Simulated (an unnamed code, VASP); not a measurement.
Two plane-wave programs on ZnSe

```
CELL_PARAMETERS angstrom
0.04722 2.86604 2.86604
2.86604 0.04722 2.86604
2.86604 2.86604 0.04722
ATOMIC_POSITIONS crystal
Zn 0.00133 0.00133 0.00133
Se 0.24867 0.24867 0.24867
```

Change from the starting cell: strained cell.

Alike in both runs: functional r2SCAN; k mesh 9 × 9 × 9; occupations gaussian, width 0.02 eV; no spin polarisation.

The unnamed code relaxed the structure, and its values are those at the end. VASP's run is a single point on that final structure, the one shown.

|  | VASP | unnamed code |
| --- | --- | --- |
| version | VASP 6.6.1 | unnamed code |
| potentials or method | VASP PAW PBE potentials, release 64 (Zn, Se) | scalar-relativistic, plane waves, PAW |
| plane-wave cutoff (eV) | 520 | 500 |
| valence electrons in the cell | 18 | 28 |

```csv
,VASP,unnamed code,unnamed code less VASP
gap on the k mesh at the Fermi level (eV),1.77,1.76,-0.003
least direct gap on the mesh (eV),1.77,1.76,-0.003
pressure (GPa),-0.6,-0.6,-0.06
```

The functional is the same, so the differences come from potentials, cutoffs and numerics. The two sets of potentials don't hold the same shells in valence. The unnamed code warned: «stress_scf_threshold_loose».

Caveats: the PAW data sets were made with another functional, which shifts forces and pressure a little (VASP).

Run times:

|  | unnamed code | VASP |
| --- | --- | --- |
| wall time | 13 s | not given |
| run on | 4 threads | 1 core |
| processor | Intel Xeon Platinum 8488C (Sapphire Rapids) | AMD EPYC 7R13 (Zen 3) |
| launch command | `dft run input.yaml --threads 4 --pin off --max-ram 8192MiB --backend cpu --events-out ev --progress --plain --runs-dir out` | `mpirun -np 1 vasp_std > vasp.out` |

Each run was timed once on a shared host, so it is rough. The unnamed code's time covers its whole relaxation, of 4 steps. The unnamed code was a development build.
